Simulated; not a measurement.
Trial structure of ZrGe₅, not yet relaxed:

Space group P6/mmm (No. 191). a = 5.587 Å, b = 5.587 Å, c = 4.576 Å, α = 90.00°, β = 90.00°, γ = 120.00°
```tsv
atom	site	symmetry	x	y	z
Zr	1a	6/mmm	0.0000	0.0000	0.0000
Ge	3g	mmm	0.5000	0.0000	0.5000
Ge	2c	-6m2	0.3333	0.6667	0.0000
```

All numbers below come from an electronic-structure code, DFT PBE, scalar-relativistic, plane waves, PAW. Plane waves to 420 eV, a k mesh through Γ of 6×6×4 on the computed 6-atom cell and Gaussian smearing (0.10 eV); no spin polarisation.

The zero of energy is the elements' standard structures at the same level; no fitted shifts are applied.

Question: How far from equilibrium is it?

Answer: The pressure is -0.6 GPa (the mean over three directions, positive in compression), the largest force is 0.00 eV/Å (symmetry fixes the atoms), and the energy is +0.34 eV/atom against the elements. The shortest distance is 2.79 Å.

Question: How much does it gain on relaxing, and where does it end?

Answer: Relaxing gains under 0.1 eV/atom (the start's value is from the coarse mesh, so the gain is rough) in 9 ionic steps and ends at +0.31 eV/atom on the finer mesh. The symmetry stays P6/mmm (No. 191). The end has the CaCu5 type. The volume per atom shrinks by 1.3 %, from 20.6 to 20.4 Å³. The shortest distance goes from 2.79 Å (Ge–Ge) to 2.67 Å (Ge–Ge). The ratio c/a of the conventional cell changes by a factor of 1.13. Conventional cell: a = 5.336 Å, c = 4.952 Å. Zr is surrounded by 6 Ge at 3.08 Å and 12 Ge at 3.64 Å; Ge on a site of symmetry mmm is surrounded by 4 Ge at 2.67 Å and 4 Ge at 2.92 Å; around Ge on a site of symmetry -6m2 lie 9 Ge at 2.92–3.08 Å and 3 Zr at 3.08 Å.

The last run used a 12×12×8 mesh (in the run's order of axes) for its 6-atom cell and Gaussian smearing of 0.10 eV. The relaxation can't lower the symmetry of the start. A structure relaxed within its symmetry needn't be a true minimum. Another cell of ZrGe5 relaxed alike, in P-62m, lies 0.32 eV/atom lower, so this cell isn't the stable form at this level.

Wall-clock times with 6 atoms in the input, where recorded: PBE single point (2 runs), 8.8 to 33 s each; PBE cell relaxation (2 runs), 3.4 to 5.5 min each. They ran on one thread of Arm Neoverse V1. Launch command: `dft run input.yaml --threads 1 --pin off --max-ram 2560MiB --backend cpu --events-out ev --progress --plain --runs-dir out`. Each time covers all that its run computed. The hosts were shared, and the program was a development build.
